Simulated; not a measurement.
The calculation used DFT PBE, scalar-relativistic, plane waves, PAW. All cells share a 420 eV cutoff and Γ-centred k meshes spaced at most about 0.3 Å⁻¹ (about 0.25 or finer for metals, 2π included). No spin polarisation.

All energies are static (0 K, no zero-point motion).

Two relaxed structures of ScIn3N2:

A. Space group P4/mmm (No. 123), tetragonal, a = 3.074 Å, c = 14.370 Å. Sc has 4 N at 2.17 Å, 4 Sc at 3.07 Å and 2 In at 3.46 Å; In on a site of symmetry 4/mmm has 4 N at 2.17 Å and 4 In at 3.07 Å; In on a site of symmetry 4mm is surrounded by 4 In at 3.07 Å and 1 Sc at 3.46 Å; around N on its first site lie 4 In at 2.17 Å; N on its second site has 4 Sc at 2.17 Å.

B. Space group P3m1 (No. 156), trigonal, a = 3.383 Å, c = 11.586 Å. Sc is surrounded by 3 N at 2.07 Å, 6 In at 3.37–3.46 Å and 6 Sc at 3.38 Å; In on its first site is surrounded by 3 N at 2.92 Å, 6 In at 3.38 Å, 3 Sc at 3.46 Å and 3 In at 3.77 Å; around In on its second site lie 3 N at 2.34 Å, 3 Sc at 3.37 Å and 9 In at 3.38 Å; In on its third site is surrounded by 3 N at 2.44 Å, 9 In at 3.38 Å and 3 In at 3.77 Å; around N on its first site lie 3 Sc at 2.07 Å and 3 In at 2.92 Å; 1 more site not described.

Question: Which would you expect to be lower, and how large is the difference?

Answer: B is lower, by 193 meV/atom. A has space group P4/mmm (No. 123), 22.6 Å³/atom and no gap on its mesh; B has space group P3m1 (No. 156), 19.1 Å³/atom and no gap. Counting N atoms around In and Sc (those within 1.25 times the shortest such distance or 1.15 times the sum of covalent radii; the shortest distance is added where it is long for a bond; a slash parts the counts of unlike sites), A has Sc 4, In 4/8 from 4.1 Å and B has Sc 3, In 3/3 from 2.9 Å. Both come from invented guesses. The lowest form computed isn't among them: it has space group P-3m1 (No. 164), 17.8 Å³/atom and lies 210 meV/atom below the best shown.

No dispersion correction is applied, so the spacing and binding between layers, chains or molecules are poorly described (P4/mmm, P3m1), and this can change margins and order among such cells. Cells relaxed within their symmetry can be saddle points. Some structure types and database cells were kept out of the candidates from the start, so a known form may be missing.
